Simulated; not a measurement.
## What DFT gives for MnN

```xyz
2
Lattice="0.0000 2.2113 2.2113 2.2113 0.0000 2.2113 2.2113 2.2113 0.0000" Properties=species:S:1:pos:R:3 pbc="T T T"
Mn    0.0000    0.0000    0.0000
N     1.1057    1.1057    1.1057
```

Method: PBE, collinear spin; PAW, plane waves to 420 eV, 9×9×9 Γ-centred mesh, fermi-dirac occupations (width 0.1 eV), atoms fixed.

Magnetic state (reached from a saved solution, and it need not be the lowest): Mn1 up.

Problem. Is it stable against the elements?

Solution. -0.21 eV an atom against the elements' usual phases (free molecules for gases, crystals otherwise, with no correction for O₂ or N₂), so it is bound against them; other compounds may still compete. Relaxing would lower it.

Problem. Metal or insulator?

Solution. It is a metal, with about 2.3 states/eV a cell as the mean within 0.25 eV of the Fermi level, mostly Mn d (91 %).

Problem. Is the cell too large or too small?

Solution. The pressure is -18.9 GPa (compression positive), so with the atoms held at these fractions the cell would first shrink.

Problem. Give the spin moments.

Solution. Mn1 +1.38 μB of spin moment in Bader basins; net size 1.33 μB a cell.

Problem. Describe some of the short contacts.

Solution. Mn–N at 1.92 Å: least valence density 0.85 e/Å³ and ELF 0.32 there. These are pseudo-fields; inside the PAW spheres they differ from the all-electron ones.

Problem. Which element gives electrons and which takes them?

Solution. Bader charges in e: Mn +1.26, N -1.26. In the mean Mn gives up most and N takes most.

Origin: a known structure type with other elements, at an estimated volume, so it need not be a known compound. Caveats: semilocal functionals often miss the gap of such magnets; atoms or cell far from equilibrium.

The run behind this (2 atoms in its input) took 21 s of wall time on one thread (processor not recorded). The program was a development build.
